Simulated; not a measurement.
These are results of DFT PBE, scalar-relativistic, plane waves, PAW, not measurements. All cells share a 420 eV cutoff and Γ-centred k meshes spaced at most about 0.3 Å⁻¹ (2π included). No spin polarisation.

Energies over the elements count from the elements' standard structures at the same level (F₂ as a molecule), with no fitted energy shifts.

These are static total energies at zero pressure. Kohn–Sham gaps at this level usually fall short of measured ones.

The competitors are the elements and 1 reference phase of this chemical system (from databases or known types: ZnF2), relaxed at the same level; other known phases may be missing.

Question: Propose a crystal containing Zn and F that lies within 0.1 eV/atom of the hull of database phases or under it, with a gap near 3.8 eV.

Answer: ZnF2, space group Pnma (No. 62), at -2.265 eV/atom against the elements, with a gap of 3.80 eV on its mesh. Around Zn lie 6 F at 2.04–2.11 Å; around F on its first site lie 3 Zn at 2.04–2.08 Å; F on its second site is surrounded by 3 Zn at 2.06–2.11 Å.

```
CELL_PARAMETERS angstrom
10.10002 0.00000 0.00000
0.00000 3.17213 0.00000
0.00000 0.00000 4.96294
ATOMIC_POSITIONS crystal
Zn 0.63570 0.25000 0.04655
Zn 0.86430 0.75000 0.54655
Zn 0.13570 0.25000 0.45345
Zn 0.36430 0.75000 0.95345
F 0.77182 0.25000 0.35075
F 0.72818 0.75000 0.85075
F 0.27181 0.25000 0.14925
F 0.22818 0.75000 0.64925
F 0.46867 0.25000 0.79284
F 0.03133 0.75000 0.29284
F 0.96867 0.25000 0.70716
F 0.53133 0.75000 0.20716
```

The lowest competing phase:

```tsv
phase	space group	source	share of atoms	ΔE_f (eV/atom)
ZnF2	P4_2/mnm (No. 136)	Materials Project	1.0000	-2.293
```

The candidate lies 28 meV/atom above it (29 meV/atom from unrounded values). The candidate matches no cell in the subsets of the Crystallography Open Database and the Materials Project at hand. Such a margin is small enough for a metastable phase. Checks: no imaginary mode on a 1×2×2 q mesh. The answer needn't be unique; the calculation gave this one.
